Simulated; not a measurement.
An input:

```yaml
crystal:
  lattice:
    - [5.0707881349, 0.0, 0.0]
    - [-2.5353940674, 4.391431342, 0.0]
    - [0.0, 0.0, 3.1083931267]
  atoms:
    - { symbol: Hg, position: [0.0, 0.0, 0.0] }
    - { symbol: Hg, position: [0.3333333333, 0.6666666667, 0.5] }
    - { symbol: Hg, position: [0.6666666667, 0.3333333333, 0.5] }
hamiltonian:
  xc: pbe
  pseudopotentials:
    kind: paw
    paw:
      Hg: "pseudopotentials/Hg.paw"
basis:
  ecutwfc: 420
  fft_grid_basis: typed
kpoints:
  mp_grid: { grid: [7, 7, 10], shift: [0, 0, 0] }
magnetization:
  spin_polarized: false
scf:
  occupations: { method: fermi_dirac, width: 0.1 }
relax:
  max_steps: 60
  f_tol: 0.01
  cell: {}
```

and its output:

```
Engine: dft, x86_64-unknown-linux-gnu
Pseudopotentials: kind: paw
Pseudopotential: Hg, paw, valence charge 20, recommended cutoff 420 eV (normal) 
Functional definition: PBE
  parameter kappa = 0.804
  parameter beta = 0.06672455060314922
  exchange = pbe_x(kappa = kappa, mu = beta*pi^2/3)
  correlation = pbe_c(beta = beta)
Crystal: 3 atoms, lattice volume = 69.218 Å³
Basis set: ecut = 420 eV, 1337 PW (Γ), exchange–correlation on 72×72×48 points (8 copies of the dense FFT grid, shifted against one another)
Bands: 36, of which v1, the nominal top of the filled ones, is band 30 counted from 1 (29 counted from 0)
Symmetry: 24 space group operations
Space group: P6/mmm (ITA 191), of the structure as read, at distance tolerance 4.1e-5 Å
k-points: 48 of 490
Non-local potential: Hg, projectors of the file, l = 0: 3, l = 1: 2, l = 2: 2, l = 3: 1
PAW form: soft (Blöchl's): semilocal exchange-correlation on the pseudo side does not see the compensation charge
PAW one-centre angular grid: Hg, 590 points (default); XC on 64 Gauss nodes
Initial density: superposition of atomic densities (neutral atoms: chi_scale 0, normalization atom), corrected by the library's trained network
Initial wavefunctions: pseudopotential atomic-orbital guess
Functional: x = pbe(κ = 0.804, μ = 0.2195149727645171), c = pbe(β = 0.06672455060314922)
SCF iter   1: F=—  HF=-41440.070860 eV  |F-HF|=—  |Δ(HF+E_count)|=         —  Δρ=1.85e-3  dr2=2.14e-3  ethr=1.77e-3  ⟨swp⟩=6.2  Hψ=6284  notcnv=0  defer=7
SCF iter   2: F=—  HF=-41440.072664 eV  |F-HF|=—  |Δ(HF+E_count)|=   1.80e-3  Δρ=1.13e-3  dr2=9.14e-4  ethr=3.57e-6  ⟨swp⟩=2.0  Hψ=2916  notcnv=0  defer=7
SCF iter   3: F=—  HF=-41440.072571 eV  |F-HF|=—  |Δ(HF+E_count)|=   9.31e-5  Δρ=2.66e-4  dr2=4.70e-5  ethr=1.52e-6  ⟨swp⟩=2.1  Hψ=2500  notcnv=0  defer=7
SCF iter   4: F=—  HF=-41440.072576 eV  |F-HF|=—  |Δ(HF+E_count)|=   4.54e-6  Δρ=7.73e-5  dr2=5.11e-6  ethr=7.83e-8  ⟨swp⟩=2.7  Hψ=2885  notcnv=0  defer=7
SCF iter   5: F=—  HF=-41440.072576 eV  |F-HF|=—  |Δ(HF+E_count)|=   4.05e-7  Δρ=2.02e-5  dr2=3.50e-7  ethr=8.51e-9  ⟨swp⟩=2.2  Hψ=2527  notcnv=0  defer=7
SCF iter   6: F=-41440.072576 eV  HF=-41440.072576 eV  |F-HF|=2.95e-9  |Δ(HF+E_count)|=   1.48e-7  Δρ=4.74e-6  dr2=1.95e-8  ethr=1.67e-10  ⟨swp⟩=4.1  Hψ=5679  notcnv=0
SCF 1 converged in 6 iterations: F = -41440.072576 eV  dr2 = 1.95e-8
relax step   1: F+E_penalty+E_count = -41440.07257648 eV  Δ(F+E_penalty+E_count) = +0.000e0 eV  max|allowed force component| = 3.084e-17 eV/Å  Δτ_max = 0.0000 Å  P = +7.161 GPa  Ω = 69.218 Å³  (6 SCF iters, dr2 threshold 1.00e-7 eV, accepted)
Crystal: 3 atoms, lattice volume = 78.944 Å³
...
SCF iter   5: F=-41440.379134 eV  HF=-41440.379134 eV  |F-HF|=1.82e-10  |Δ(HF+E_count)|=   7.45e-9  Δρ=7.77e-7  dr2=4.75e-10  ethr=1.32e-11  ⟨swp⟩=4.0  Hψ=5653  notcnv=0
SCF 8 converged in 5 iterations: F = -41440.379134 eV  dr2 = 4.75e-10
relax step   8: F+E_penalty+E_count = -41440.37913449 eV  Δ(F+E_penalty+E_count) = +1.850e-5 eV  max|allowed force component| = 1.696e-17 eV/Å  Δτ_max = 0.0000 Å  P = +0.008 GPa  Ω = 88.063 Å³  energy of the carried Pulay correction = -2.783e-4 eV  (5 SCF iters, dr2 threshold 7.91e-9 eV, accepted)
iter 1 solved again at ethr=4.19e-9 eV; its pass at ethr=3.10e-3 eV (dr2=2.51e-6 eV) is discarded
SCF iter   1: F=—  HF=-41440.379144 eV  |F-HF|=—  |Δ(HF+E_count)|=         —  Δρ=1.47e-4  dr2=5.07e-7  ethr=4.19e-9  ⟨swp⟩=5.0  Hψ=12267  notcnv=0
SCF iter   2: F=—  HF=-41440.379350 eV  |F-HF|=—  |Δ(HF+E_count)|=   2.06e-4  Δρ=7.44e-5  dr2=1.27e-7  ethr=8.45e-10  ⟨swp⟩=2.1  Hψ=2138  notcnv=0
SCF iter   3: F=—  HF=-41440.379418 eV  |F-HF|=—  |Δ(HF+E_count)|=   6.80e-5  Δρ=2.07e-6  dr2=2.73e-10  ethr=2.12e-10  ⟨swp⟩=2.0  Hψ=2605  notcnv=0
SCF iter   4: F=-41440.379418 eV  HF=-41440.379418 eV  |F-HF|=2.91e-10  |Δ(HF+E_count)|=   4.11e-8  Δρ=2.95e-7  dr2=2.22e-11  ethr=1.00e-12  ⟨swp⟩=6.0  Hψ=7320  notcnv=0
SCF 9 converged in 4 iterations: F = -41440.379418 eV  dr2 = 2.22e-11
relax step   9: F+E_penalty+E_count = -41440.37941761 eV  Δ(F+E_penalty+E_count) = -2.831e-4 eV  max|allowed force component| = 2.313e-17 eV/Å  Δτ_max = 0.0000 Å  P = +0.007 GPa  Ω = 88.063 Å³  stress off target by 1.10e-2 GPa  SCF on the basis re-selected at this cell (its energy is not comparable with the rows above)  (4 SCF iters)
basis re-selected at this cell: Δ(F+E_penalty+E_count) = -2.831e-4 eV, ΔP = -0.002 GPa vs the last step (what re-selecting the basis moved, of the pressure what is left beyond the Pulay correction that the steps carried, after the strain that the cell walked since its last selection, with what the two solves' SCF thresholds leave and, on support functions, any second-order correction that the steps lacked; it is no measure of the basis error at this ecutwfc). This SCF's stress stands 1.10e-2 GPa from its target on what of the cell is left free (relax.cell.stress_tol is 5.00e-2 GPa) and its largest allowed force component is 2.31e-17 eV/Å (relax.f_tol is 1.00e-2 eV/Å): within both
SCF converged after 4 iterations
Free energy (F): -41440.379418 eV
Harris-Foulkes:  -41440.379418 eV  (|F-HF|=2.91e-10)
Internal energy: -41440.365908 eV  (E = F + TS)
E sigma→0 (E₀):  -41440.372663 eV
Entropy (-TS):   -0.013509 eV (-4.503 meV/atom)
Fermi energy:    10.963370 eV
--- Per-component energies (eV) ---
  E_band       = -1364.159660
  E_kinetic    = 1813.831470
  E_local      = -8517.962432  (includes V_loc(G=0)·N_el)
  E_nonlocal   = 218.203331
  E_hartree    = 3620.261726
  E_xc         = -660.879753
  E_vxc        = -785.948472  (∫ρ·V_xc dr)
  E_paw        = -29836.817351  (= ΣΔE_a)
  E_vpaw       = -1332.809971  (= ΣTr[D̂ρ^β])
  E_aug_tail   = 0.002776  (compensation charges beyond the density's cutoff)
  E_ewald      = -8077.005676
  E_smearing   = -0.013509  (= −TS)
  E_closure    = 0.000000  (closes the sum)
  Σ components = -41440.379418   (vs F -41440.379418, Δ=0.00e0)
--- Forces (eV/Å), atoms counted from 1 ---
  atom   1  Hg     0.00000000     0.00000000     0.00000000
  atom   2  Hg     0.00000000     0.00000000     0.00000000
  atom   3  Hg    -0.00000000    -0.00000000     0.00000000
  max |Σ_I F_I| component: 1.39e-17 eV/Å
--- Stress (GPa, compression-positive) ---
        0.011016       0.000000       0.000000
        0.000000       0.011016       0.000000
        0.000000       0.000000      -0.002237
  P = ⅓ Tr σ = 0.0066 GPa (0.066 kbar)
--- Relaxed structure (7 steps of the walk, 7 accepted, 2 SCFs on fresh bases) ---
  F+E_penalty+E_count = -41440.37941761 eV   max|allowed force component| = 2.313e-17 eV/Å   (the final SCF, on the basis selected at the relaxed cell)
  cell:  # Å, volume = 88.0631 Å³
    - [5.566793506611116, -3.169120466508352e-11, 0.0]
    - [-2.783396753278113, 4.820984594363329, 0.0]
    - [0.0, 0.0, 3.281354502023412]
  atoms:
    - { symbol: Hg, position: [-1.0132921864703537e-34, -1.2669667777557396e-34, 0.0] }
    - { symbol: Hg, position: [0.33333333333333326, 0.6666666666666665, 0.49999999999999994] }
    - { symbol: Hg, position: [0.6666666666666666, 0.33333333333333326, 0.49999999999999994] }
```

The PBE relaxation behind this (3 atoms in its input) took 69 s (wall time) on one thread (processor not recorded). The program was a development build.
